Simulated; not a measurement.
Computed with DFT PBE, scalar-relativistic, plane waves, PAW. Settings: cutoff 420 eV, Γ-centred meshes spaced at most about 0.3 Å⁻¹, and about 0.25 Å⁻¹ or finer for metals (2π included), Gaussian smearing. No spin polarisation in the final relaxations.

Each of these unrelaxed guesses is relaxed in cell and atoms within its symmetry. A guess keeps its type if space group and coordination stay and the shape of the cell changes little (axis ratios within about 15 %, angles within 6°); the volume may change.

1. In3Ga2P5

```
CELL_PARAMETERS angstrom
1.96251 1.13306 16.02386
-1.96251 1.13306 16.02386
0.00000 -2.26612 16.02386
ATOMIC_POSITIONS crystal
In 0.40000 0.40000 0.40000
In 0.00000 0.00000 0.00000
In 0.60000 0.60000 0.60000
Ga 0.20000 0.20000 0.20000
Ga 0.80000 0.80000 0.80000
P 0.70000 0.70000 0.70000
P 0.30000 0.30000 0.30000
P 0.90000 0.90000 0.90000
P 0.50000 0.50000 0.50000
P 0.10000 0.10000 0.10000
```

2. ScAl2P3

```
CELL_PARAMETERS angstrom
3.84157 0.00000 0.00000
0.00000 3.84157 0.00000
0.00000 0.00000 8.51377
ATOMIC_POSITIONS crystal
Sc 0.00000 0.00000 0.90404
Al 0.00000 0.00000 0.18356
Al 0.50000 0.50000 0.64399
P 0.00000 0.00000 0.68117
P 0.00000 0.50000 0.02485
P 0.50000 0.00000 0.02485
```

Task: Which guesses survive the relaxation?

Result: Guess 1 keeps its type.

```tsv
guess	kept	start group	end group	V start (Å³/atom)	V end	b/a and c/a, end over start	nearest neighbours start	nearest neighbours end
1	yes	R-3m	R-3m	21.4	19.6	1.00, 0.99	Ga 6, In 6, P 6	Ga 6, In 6, P 6
2	no	P4mm	P4mm	20.9	18.8	1.00, 1.04	Al 4/5, P 1/4, Sc 5	Al 4/5, P 2/8, Sc 5
```

Neighbours count within 15 % of an atom's shortest distance; end groups are read at 0.02 Å (0.05 Å in metals).

Cells relaxed within their symmetry can be saddle points.

In counts of neighbours, a slash parts the counts of unlike sites.

Timing: of two of the runs behind this (PBE cell relaxation; inputs of 6 to 10 atoms), the shorter needed 5.1 min of wall time and the longer 7.6 min, on 1 to 4 threads of Intel Xeon at 2.5 GHz (Skylake/Cascade Lake). Launch command of the longer: `dft run input.yaml --threads 4 --pin off --max-ram 8192MiB --backend cpu --events-out ev --progress --plain --runs-dir out`. The hosts were shared, and the program was a development build.
